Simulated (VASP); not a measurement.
NaCrO2:

```
CELL_PARAMETERS angstrom
1.49906 0.86548 5.44216
-1.49906 0.86548 5.44216
0.00000 -1.73096 5.44216
ATOMIC_POSITIONS crystal
Na 0.50000 0.50000 0.50000
Cr 0.00000 0.00000 0.00000
O 0.26670 0.26670 0.26670
O 0.73330 0.73330 0.73330
```

The cell was built by a generator and isn't the measured one.

| Item | Value |
| --- | --- |
| Program | VASP 6.6.1 |
| Task | relaxation of cell and atoms |
| Functional | PBE |
| Dispersion | D3 |
| Potentials or basis | VASP PAW PBE potentials, release 64 (Na_pv, Cr_pv, O) |
| Cutoff | 600 eV |
| k mesh | 7 × 7 × 7 |
| Occupations | fermi-dirac, width 0.05 eV |
| Spin | collinear spin, ferromagnetic start |
| Starting moments | [0.0, 3.0, 0.0, 0.0] μB |

At the start: pressure -5.4 GPa; volume 10.59 Å³/atom.

Q: Where does the relaxation end?

A: Over 10 steps the energy falls by 11.4 meV/atom and the volume is 10.23 Å³/atom (-3.4 %); space group R-3m (No. 166, to 0.05 Å); moment 3.00 μB per cell.

Step by step:
| step | energy change (eV) | largest force (eV/Å) | pressure (GPa) | volume (Å³) |
| --- | --- | --- | --- | --- |
| 1 | 0.0000 | 0.5192 | -5.36 | 42.36 |
| 2 | -0.0285 | 0.3690 | 4.00 | 40.22 |
| 3 | -0.0386 | 0.0529 | 0.60 | 40.93 |
| 4 | -0.0442 | 0.0442 | 0.05 | 40.99 |
| 5 | -0.0453 | 0.0384 | -0.28 | 41.03 |
| 6 | -0.0453 | 0.0391 | -0.28 | 41.03 |
| 7 | -0.0455 | 0.0238 | 0.00 | 40.92 |
| 8 | -0.0455 | 0.0205 | 0.13 | 40.90 |
| 9 | -0.0455 | 0.0114 | -0.21 | 40.92 |
| 10 | -0.0455 | 0.0030 | -0.02 | 40.91 |

Final structure:
```yaml
crystal:
  lattice:
    - [1.49788, 0.86480, 5.26322]
    - [-1.49788, 0.86480, 5.26322]
    - [0.00000, -1.72960, 5.26322]
  atoms:
    - { symbol: Na, position: [0.50000, 0.50000, 0.50000] }
    - { symbol: Cr, position: [0.00000, 0.00000, 0.00000] }
    - { symbol: O, position: [0.26743, 0.26743, 0.26743] }
    - { symbol: O, position: [0.73257, 0.73257, 0.73257] }
```

Caveat: a cell with one magnetic atom can't hold antiferromagnetic order, which such compounds often take.

Time and hardware: the PBE+D3 cell relaxation behind this (4 atoms in its input) needed 18 min of wall time on one MPI rank of Intel Xeon 6975P-C (Granite Rapids). Launch command: `mpirun -np 1 vasp_std > vasp.out`. The host was shared with other jobs.
